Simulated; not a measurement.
Theory: DFT PBE, scalar-relativistic, plane waves, PAW. All cells share a 420 eV cutoff and Γ-centred k meshes spaced at most about 0.3 Å⁻¹ (about 0.25 or finer for metals, 2π included). No spin polarisation.

The zero of energy is the elements' standard structures at the same level (O₂ as a molecule); no fitted shifts are applied.

These are static total energies at zero pressure. Larger cells and other orderings weren't all tried, so the list isn't exhaustive. These runs have no spin–orbit coupling, which can matter for Hf.

A search for BaHf2O4 gave 5 distinct relaxed structures. Coordination counts O atoms around Ba and Hf (those within 1.25 times the shortest such distance or 1.15 times the sum of covalent radii, 1.27 where that leaves under three). Cells relaxed within their symmetry can be saddle points.

Task: Which structure of BaHf2O4 came out lowest?

Result: The one with space group Cmmm (No. 65), reached from: CeRe4Si2 type (Cmmm). It has a = 4.325 Å, b = 13.145 Å, c = 3.976 Å, 16.1 Å³/atom, no gap on the mesh. Ba is surrounded by 4 O at 2.78 Å, 4 O at 2.98 Å and 8 Hf at 3.67 Å; around Hf lie 5 O at 2.04–2.16 Å, 2 Hf at 3.06 Å and 4 Ba at 3.67 Å; O on its first site is surrounded by 3 Hf at 2.14–2.16 Å, 6 O at 2.98–3.03 Å and 2 Ba at 2.98 Å; O on its second site has 2 Hf at 2.04 Å and 2 Ba at 2.78 Å. Its energy over the elements is −2.90 eV/atom. Whether it is stable depends on the other phases of the system, which aren't compared here. An observed structure of this formula, if there is one, may be missing.

```xyz
7
Lattice="2.1623 -6.5724 0.0000 2.1623 6.5724 0.0000 0.0000 0.0000 3.9758" Properties=species:S:1:pos:R:3 pbc="T T T"
Ba    0.0000    0.0000    0.0000
Hf    2.1623    2.2052    1.9879
Hf    2.1623   -2.2052    1.9879
O     2.1623    4.3459    1.9879
O     2.1623    1.7440    0.0000
O     2.1623   -4.3459    1.9879
O     2.1623   -1.7440    0.0000
```

Task: How much higher is the P4/mmm structure with 18.3 Å³/atom and coordination Ba 8, Hf 4 (reached from: a cell proposed by chemical analogy)?

Result: 45 meV/atom. Its gap on the mesh is 0.03 eV.

Task: How much higher is the Cmcm structure with 14.1 Å³/atom and coordination Ba 9, Hf 6 (reached from: a cell proposed by chemical analogy)?

Result: 66 meV/atom. It has no gap on its mesh.

Some types were kept out of the candidates beforehand, so the set may lack a known form.
